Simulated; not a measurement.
## Is this SnBr3 structure a true minimum?

The cell was found from a proposed guess, not taken from experiment.

These are results of an electronic-structure code, DFT PBE, scalar-relativistic, plane waves, PAW, not measurements. Plane waves to 420 eV, a k mesh through Γ of 6×6×6 on the computed 8-atom cell and Gaussian smearing (0.02 eV); no spin polarisation.

The cell below (8 atoms, space group R-3 (No. 148)) is relaxed within its symmetry.

```
CELL_PARAMETERS angstrom
3.54359 2.04590 6.38541
-3.54359 2.04590 6.38541
0.00000 -4.09179 6.38541
ATOMIC_POSITIONS crystal
Sn 0.50000 0.50000 0.50000
Sn 0.00000 0.00000 0.00000
Br 0.27568 0.89449 0.56861
Br 0.89449 0.56861 0.27568
Br 0.56861 0.27568 0.89449
Br 0.43139 0.72432 0.10551
Br 0.10551 0.43139 0.72432
Br 0.72432 0.10551 0.43139
```

For the test it was strained at random (σ = 1.5 % a component), the atoms were moved at random (σ = 0.10 Å), and all was relaxed again on a coarse 3×3×3 mesh (in the run’s order of axes) with 0.10 eV smearing, with no symmetry imposed.

Task: What happens?

Result: It returns, within 1 meV/atom of the unmoved cell on that mesh and with the same symmetry when read at 0.1 Å (P-1 at 0.01 Å, so small strains and shifts remain). So it is stable against the distortions that fit this cell and that this random move excites. Modes that don't fit the cell aren't tested.

Wall times with 8 atoms in the input, where recorded: PBE single point, 9.1 s; PBE cell relaxation (2 runs), 3.8 to 4.1 min each. They ran on one thread of Intel Xeon at 2.5 GHz (Skylake/Cascade Lake). This isn't a like-for-like benchmark. The hosts were shared with other jobs. The program was a development build.
